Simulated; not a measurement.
**Band table of TlCl**

```xyz
2
Lattice="0.0000 3.2655 3.2655 3.2655 0.0000 3.2655 3.2655 3.2655 0.0000" Properties=species:S:1:pos:R:3 pbc="T T T"
Tl    0.0000    0.0000    0.0000
Cl    3.2655    3.2655    3.2655
```

Atom numbers follow the list: Tl1, Cl2.

The cell was built from the rocksalt type and relaxed in the same program, and has space group Fm-3m; it needn't be a known or the stable phase.

Spin–orbit coupling is left out, though it moves levels of the heavy atoms by tenths of an eV or more.

The calculation used DFT, PBE, all-electron LAPW, scalar-relativistic.

Numerical set-up: a Γ-centred 12×12×12 k mesh, Fermi–Dirac smearing of 0.05 eV, basis error target 1 meV/atom, no spin polarisation.

Path points, in fractions of the reciprocal vectors: Γ (0.000, 0.000, 0.000), X (0.500, 0.000, 0.500), U (0.625, 0.250, 0.625), K (0.375, 0.375, 0.750), L (0.500, 0.500, 0.500), W (0.500, 0.250, 0.750). Levels in eV from the valence-band top; bands 16 to 28, counted from the lowest band of the run. The gap is 2.56 eV, direct at L (0.5, 0.5, 0.5).

```
# k(1/Å) point b16 b17 b18 b19 b20 b21 b22 b23 b24 b25 b26 b27 b28
0.000 Γ -13.57 -9.71 -9.71 -9.71 -9.69 -9.69 -3.91 -1.62 -1.62 -1.62 6.82 6.82 6.82
0.069 - -13.57 -9.71 -9.71 -9.71 -9.69 -9.69 -3.93 -1.62 -1.62 -1.58 6.62 6.78 6.78
0.137 - -13.57 -9.71 -9.71 -9.71 -9.69 -9.69 -3.98 -1.64 -1.64 -1.46 6.15 6.68 6.68
0.206 - -13.56 -9.71 -9.70 -9.70 -9.70 -9.69 -4.05 -1.66 -1.66 -1.30 5.59 6.55 6.55
0.275 - -13.54 -9.71 -9.70 -9.70 -9.70 -9.68 -4.12 -1.69 -1.69 -1.13 5.05 6.42 6.42
0.344 - -13.53 -9.72 -9.70 -9.70 -9.70 -9.68 -4.18 -1.73 -1.73 -0.99 4.59 6.31 6.31
0.412 - -13.51 -9.72 -9.69 -9.69 -9.69 -9.68 -4.21 -1.77 -1.77 -0.93 4.26 6.22 6.22
0.481 - -13.50 -9.72 -9.69 -9.69 -9.69 -9.68 -4.22 -1.82 -1.82 -0.97 4.09 6.16 6.16
0.550 - -13.49 -9.72 -9.68 -9.68 -9.68 -9.67 -4.18 -1.87 -1.87 -1.12 4.07 6.13 6.13
0.618 - -13.48 -9.72 -9.68 -9.68 -9.67 -9.66 -4.12 -1.91 -1.91 -1.37 4.18 6.12 6.12
0.687 - -13.47 -9.73 -9.67 -9.67 -9.67 -9.64 -4.01 -1.95 -1.95 -1.68 4.37 6.12 6.12
0.756 - -13.46 -9.73 -9.67 -9.67 -9.67 -9.62 -3.87 -2.02 -1.99 -1.99 4.59 6.13 6.13
0.825 - -13.46 -9.73 -9.67 -9.66 -9.66 -9.61 -3.70 -2.34 -2.01 -2.01 4.79 6.15 6.15
0.893 - -13.46 -9.73 -9.67 -9.66 -9.66 -9.60 -3.53 -2.61 -2.03 -2.03 4.93 6.16 6.16
0.962 X -13.46 -9.73 -9.67 -9.66 -9.66 -9.59 -3.43 -2.74 -2.04 -2.04 4.98 6.16 6.16
0.986 - -13.46 -9.73 -9.67 -9.66 -9.66 -9.59 -3.44 -2.74 -2.04 -2.03 4.98 6.13 6.16
1.011 - -13.46 -9.73 -9.67 -9.66 -9.66 -9.59 -3.46 -2.74 -2.03 -2.01 4.98 6.05 6.15
1.035 - -13.45 -9.73 -9.67 -9.66 -9.66 -9.60 -3.48 -2.73 -2.03 -1.98 4.98 5.94 6.13
1.059 - -13.45 -9.73 -9.67 -9.66 -9.66 -9.60 -3.52 -2.72 -2.02 -1.94 4.98 5.81 6.10
1.084 - -13.45 -9.73 -9.67 -9.66 -9.66 -9.60 -3.56 -2.71 -2.01 -1.88 4.98 5.68 6.06
1.108 - -13.45 -9.73 -9.67 -9.66 -9.66 -9.60 -3.60 -2.70 -1.99 -1.82 4.98 5.55 6.02
1.132 - -13.45 -9.73 -9.67 -9.67 -9.66 -9.60 -3.66 -2.69 -1.98 -1.76 4.98 5.41 5.98
1.156 - -13.45 -9.72 -9.68 -9.67 -9.66 -9.60 -3.71 -2.67 -1.96 -1.69 4.97 5.27 5.93
1.181 - -13.45 -9.72 -9.68 -9.67 -9.66 -9.61 -3.76 -2.65 -1.94 -1.61 4.97 5.12 5.87
1.205 - -13.45 -9.72 -9.68 -9.67 -9.67 -9.61 -3.82 -2.64 -1.92 -1.54 4.97 4.98 5.81
1.229 - -13.44 -9.72 -9.68 -9.67 -9.67 -9.61 -3.87 -2.61 -1.90 -1.46 4.84 4.97 5.75
1.254 - -13.44 -9.72 -9.68 -9.67 -9.67 -9.61 -3.93 -2.59 -1.88 -1.38 4.70 4.97 5.69
1.278 - -13.44 -9.72 -9.69 -9.67 -9.67 -9.62 -3.98 -2.57 -1.85 -1.29 4.56 4.97 5.63
1.302 U -13.44 -9.72 -9.69 -9.68 -9.67 -9.62 -4.03 -2.54 -1.83 -1.21 4.42 4.98 5.56
1.344 - -13.44 -9.71 -9.69 -9.68 -9.67 -9.62 -4.06 -2.52 -1.83 -1.15 4.35 4.98 5.52
1.386 - -13.44 -9.71 -9.69 -9.68 -9.67 -9.62 -4.08 -2.49 -1.87 -1.07 4.28 4.99 5.45
1.428 - -13.44 -9.71 -9.69 -9.68 -9.67 -9.62 -4.10 -2.46 -1.92 -0.98 4.22 5.00 5.38
1.471 - -13.44 -9.71 -9.69 -9.69 -9.67 -9.62 -4.12 -2.41 -1.99 -0.90 4.16 5.01 5.31
1.513 - -13.44 -9.71 -9.70 -9.69 -9.67 -9.63 -4.14 -2.36 -2.06 -0.83 4.11 5.03 5.25
1.555 - -13.44 -9.70 -9.70 -9.69 -9.67 -9.63 -4.14 -2.31 -2.12 -0.79 4.08 5.04 5.20
1.597 - -13.44 -9.70 -9.70 -9.69 -9.67 -9.63 -4.15 -2.28 -2.15 -0.78 4.07 5.05 5.18
1.639 - -13.44 -9.70 -9.70 -9.69 -9.67 -9.63 -4.14 -2.31 -2.12 -0.79 4.08 5.04 5.20
1.681 - -13.44 -9.71 -9.70 -9.69 -9.67 -9.63 -4.14 -2.36 -2.06 -0.83 4.11 5.03 5.25
1.723 - -13.44 -9.71 -9.69 -9.69 -9.67 -9.62 -4.12 -2.41 -1.99 -0.90 4.16 5.01 5.31
1.765 - -13.44 -9.71 -9.69 -9.68 -9.67 -9.62 -4.10 -2.46 -1.92 -0.98 4.22 5.00 5.38
1.807 - -13.44 -9.71 -9.69 -9.68 -9.67 -9.62 -4.08 -2.49 -1.87 -1.07 4.28 4.99 5.45
1.849 - -13.44 -9.71 -9.69 -9.68 -9.67 -9.62 -4.06 -2.52 -1.83 -1.15 4.35 4.98 5.52
1.891 K -13.44 -9.72 -9.69 -9.68 -9.67 -9.62 -4.03 -2.54 -1.83 -1.21 4.42 4.98 5.56
1.964 - -13.44 -9.71 -9.69 -9.68 -9.67 -9.63 -4.17 -2.46 -1.74 -0.97 4.04 4.99 5.38
2.037 - -13.44 -9.71 -9.70 -9.69 -9.67 -9.64 -4.29 -2.36 -1.66 -0.75 3.72 5.02 5.22
2.110 - -13.44 -9.71 -9.71 -9.69 -9.68 -9.65 -4.38 -2.27 -1.59 -0.57 3.48 5.07 5.11
2.183 - -13.44 -9.71 -9.71 -9.70 -9.68 -9.65 -4.44 -2.17 -1.53 -0.45 3.35 5.05 5.14
2.256 - -13.45 -9.71 -9.71 -9.70 -9.69 -9.66 -4.47 -2.07 -1.49 -0.42 3.35 5.05 5.24
2.329 - -13.47 -9.71 -9.71 -9.70 -9.69 -9.66 -4.46 -1.98 -1.46 -0.46 3.49 5.12 5.38
2.402 - -13.48 -9.71 -9.71 -9.71 -9.69 -9.67 -4.43 -1.89 -1.46 -0.58 3.76 5.25 5.54
2.474 - -13.50 -9.71 -9.71 -9.71 -9.70 -9.67 -4.37 -1.82 -1.48 -0.75 4.12 5.45 5.74
2.547 - -13.52 -9.71 -9.71 -9.70 -9.70 -9.68 -4.28 -1.76 -1.50 -0.95 4.58 5.70 5.97
2.620 - -13.54 -9.71 -9.71 -9.70 -9.70 -9.68 -4.19 -1.71 -1.54 -1.15 5.08 5.98 6.21
2.693 - -13.55 -9.71 -9.71 -9.71 -9.69 -9.69 -4.09 -1.67 -1.57 -1.33 5.63 6.27 6.44
2.766 - -13.56 -9.71 -9.71 -9.71 -9.69 -9.69 -4.00 -1.64 -1.60 -1.48 6.17 6.54 6.64
2.839 - -13.57 -9.71 -9.71 -9.71 -9.69 -9.69 -3.93 -1.62 -1.61 -1.58 6.62 6.74 6.77
2.912 Γ -13.57 -9.71 -9.71 -9.71 -9.69 -9.69 -3.91 -1.62 -1.62 -1.62 6.82 6.82 6.82
2.971 - -13.57 -9.71 -9.71 -9.71 -9.69 -9.69 -3.93 -1.62 -1.62 -1.60 6.69 6.77 6.77
3.031 - -13.57 -9.71 -9.71 -9.71 -9.69 -9.69 -3.97 -1.61 -1.61 -1.54 6.37 6.65 6.65
3.090 - -13.56 -9.71 -9.71 -9.71 -9.69 -9.69 -4.04 -1.61 -1.61 -1.44 5.95 6.48 6.48
3.150 - -13.55 -9.71 -9.71 -9.71 -9.69 -9.69 -4.12 -1.59 -1.59 -1.31 5.50 6.27 6.27
3.209 - -13.54 -9.71 -9.71 -9.71 -9.69 -9.69 -4.21 -1.58 -1.58 -1.17 5.05 6.05 6.05
3.269 - -13.52 -9.71 -9.71 -9.71 -9.69 -9.69 -4.31 -1.57 -1.57 -1.01 4.62 5.83 5.83
3.328 - -13.50 -9.71 -9.71 -9.71 -9.69 -9.69 -4.40 -1.55 -1.55 -0.84 4.21 5.62 5.62
3.388 - -13.49 -9.71 -9.71 -9.71 -9.68 -9.68 -4.49 -1.54 -1.54 -0.68 3.82 5.42 5.42
3.447 - -13.47 -9.72 -9.72 -9.71 -9.68 -9.68 -4.57 -1.52 -1.52 -0.51 3.48 5.25 5.25
3.507 - -13.46 -9.72 -9.72 -9.71 -9.68 -9.68 -4.63 -1.51 -1.51 -0.35 3.17 5.11 5.11
3.566 - -13.45 -9.72 -9.72 -9.71 -9.67 -9.67 -4.69 -1.49 -1.49 -0.21 2.92 4.99 4.99
3.626 - -13.44 -9.72 -9.72 -9.71 -9.67 -9.67 -4.73 -1.48 -1.48 -0.10 2.72 4.91 4.91
3.685 - -13.43 -9.73 -9.73 -9.71 -9.67 -9.67 -4.75 -1.48 -1.48 -0.03 2.60 4.86 4.86
3.745 L -13.43 -9.73 -9.73 -9.71 -9.67 -9.67 -4.76 -1.48 -1.48 0.00 2.56 4.84 4.84
3.793 - -13.43 -9.73 -9.72 -9.71 -9.67 -9.67 -4.75 -1.49 -1.48 -0.02 2.58 4.84 4.85
3.842 - -13.43 -9.72 -9.72 -9.71 -9.67 -9.67 -4.73 -1.53 -1.49 -0.07 2.64 4.86 4.87
3.891 - -13.43 -9.72 -9.72 -9.71 -9.67 -9.67 -4.70 -1.60 -1.52 -0.15 2.75 4.89 4.91
3.939 - -13.43 -9.72 -9.71 -9.71 -9.67 -9.67 -4.66 -1.69 -1.55 -0.24 2.88 4.92 4.95
3.988 - -13.43 -9.72 -9.71 -9.70 -9.67 -9.66 -4.60 -1.78 -1.60 -0.35 3.04 4.95 5.01
4.036 - -13.43 -9.71 -9.70 -9.70 -9.67 -9.66 -4.53 -1.88 -1.66 -0.46 3.22 4.98 5.06
4.085 - -13.44 -9.71 -9.70 -9.70 -9.67 -9.65 -4.46 -1.99 -1.75 -0.56 3.41 5.00 5.12
4.134 - -13.44 -9.71 -9.70 -9.70 -9.67 -9.65 -4.37 -2.08 -1.85 -0.64 3.60 5.02 5.16
4.182 - -13.44 -9.71 -9.70 -9.69 -9.67 -9.64 -4.28 -2.17 -1.97 -0.71 3.79 5.04 5.19
4.231 - -13.44 -9.70 -9.70 -9.69 -9.67 -9.63 -4.19 -2.25 -2.09 -0.76 3.98 5.05 5.19
4.279 - -13.44 -9.70 -9.70 -9.69 -9.66 -9.62 -4.10 -2.31 -2.20 -0.79 4.15 5.06 5.17
4.328 - -13.44 -9.70 -9.70 -9.69 -9.66 -9.62 -4.03 -2.35 -2.30 -0.82 4.31 5.06 5.13
4.377 - -13.44 -9.70 -9.70 -9.69 -9.66 -9.61 -3.98 -2.38 -2.37 -0.83 4.42 5.06 5.08
4.425 W -13.44 -9.70 -9.70 -9.69 -9.66 -9.61 -3.96 -2.39 -2.39 -0.83 4.46 5.06 5.06
4.460 - -13.44 -9.70 -9.69 -9.69 -9.66 -9.61 -3.96 -2.43 -2.35 -0.85 4.48 5.04 5.10
4.494 - -13.44 -9.71 -9.69 -9.69 -9.66 -9.61 -3.95 -2.47 -2.31 -0.89 4.54 5.02 5.14
4.528 - -13.44 -9.71 -9.69 -9.69 -9.66 -9.61 -3.92 -2.51 -2.28 -0.96 4.63 5.00 5.18
4.563 - -13.44 -9.71 -9.69 -9.68 -9.66 -9.61 -3.89 -2.54 -2.24 -1.05 4.76 4.99 5.24
4.597 - -13.44 -9.72 -9.69 -9.68 -9.66 -9.61 -3.85 -2.58 -2.20 -1.16 4.92 4.98 5.31
4.631 - -13.44 -9.72 -9.68 -9.68 -9.66 -9.61 -3.81 -2.61 -2.17 -1.28 4.98 5.09 5.38
4.666 - -13.45 -9.72 -9.68 -9.67 -9.66 -9.60 -3.76 -2.64 -2.14 -1.41 4.98 5.27 5.46
4.700 - -13.45 -9.72 -9.68 -9.67 -9.66 -9.60 -3.70 -2.66 -2.11 -1.54 4.98 5.46 5.56
4.734 - -13.45 -9.73 -9.67 -9.67 -9.66 -9.60 -3.64 -2.69 -2.09 -1.67 4.98 5.64 5.66
4.769 - -13.45 -9.73 -9.67 -9.67 -9.66 -9.60 -3.58 -2.71 -2.07 -1.78 4.98 5.77 5.81
4.803 - -13.45 -9.73 -9.67 -9.66 -9.66 -9.60 -3.52 -2.72 -2.06 -1.89 4.98 5.89 5.95
4.837 - -13.45 -9.73 -9.67 -9.66 -9.66 -9.60 -3.48 -2.73 -2.05 -1.97 4.98 6.01 6.07
4.872 - -13.46 -9.73 -9.67 -9.66 -9.66 -9.59 -3.45 -2.74 -2.04 -2.02 4.98 6.11 6.14
4.906 X -13.46 -9.73 -9.67 -9.66 -9.66 -9.59 -3.43 -2.74 -2.04 -2.04 4.98 6.16 6.16
```

Timing: the run behind this (2 atoms in its input) took 23 s (wall time) on one thread of Arm Neoverse V1. The command was `dft run input.yaml --threads 1 --pin off --max-ram 2048MiB --backend cpu --events-out ev --progress --plain --runs-dir out`. The host was shared, so the time is rough. The program was a development build.
